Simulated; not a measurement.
# Notes on MgCu2SnS4

```
Mg Cu Sn S
1.0
     7.80024    0.00000    0.00000
     0.00000    6.65339    0.00000
     0.00000    0.00000    6.35723
Mg Cu Sn S
2 4 2 8
Direct
  0.00000 0.66090 0.49960
  0.50000 0.33910 0.99960
  0.25186 0.17587 0.49469
  0.24814 0.82413 0.99469
  0.74814 0.17587 0.49469
  0.75186 0.82413 0.99469
  0.00000 0.32461 0.00080
  0.50000 0.67539 0.50080
  0.23450 0.16060 0.12660
  0.26550 0.83940 0.62660
  0.76550 0.16060 0.12660
  0.73450 0.83940 0.62660
  0.00000 0.31170 0.64550
  0.50000 0.68830 0.14550
  0.00000 0.64870 0.11160
  0.50000 0.35130 0.61160
```

Level: PBEsol, no spin polarisation; 420 eV; 4×4×4 Γ-centred mesh; fermi-dirac occupations (width 0.1 eV); the program, fixed geometry.

- Charges: Bader charges in e: Mg +1.63, Cu +0.45, Sn +1.54, S -1.02. In the mean Mg gives up most and S takes most.
- Contacts: Sn–S at 2.26 Å: least valence density 0.73 e/Å³ and ELF 0.47 there. Cu–S at 2.35 Å: least valence density 0.46 e/Å³ and ELF 0.22 there. Mg–S at 2.47 Å: least valence density 0.23 e/Å³ and ELF 0.10 there, a closed-shell (ionic or weak) contact. Both are smooth PAW fields, read partly inside the augmentation spheres.
- Band edges: Within 0.7 eV of the edges, the states project mainly on Cu d (62 %) and S p (33 %) below the gap and on S p (23 %), S s (21 %) and Sn s (18 %) above it.
- Electronic structure: The gap is 0.91 eV, direct at the points sampled.

Origin: a known structure type with other elements, at an estimated volume, so it need not be a known compound. Caveats: no spin-orbit coupling, which can shift this gap by tenths of an eV; atoms or cell far from equilibrium.

The run behind this (16 atoms in its input) needed 3.3 min on one thread (processor not recorded). The program was a development build.
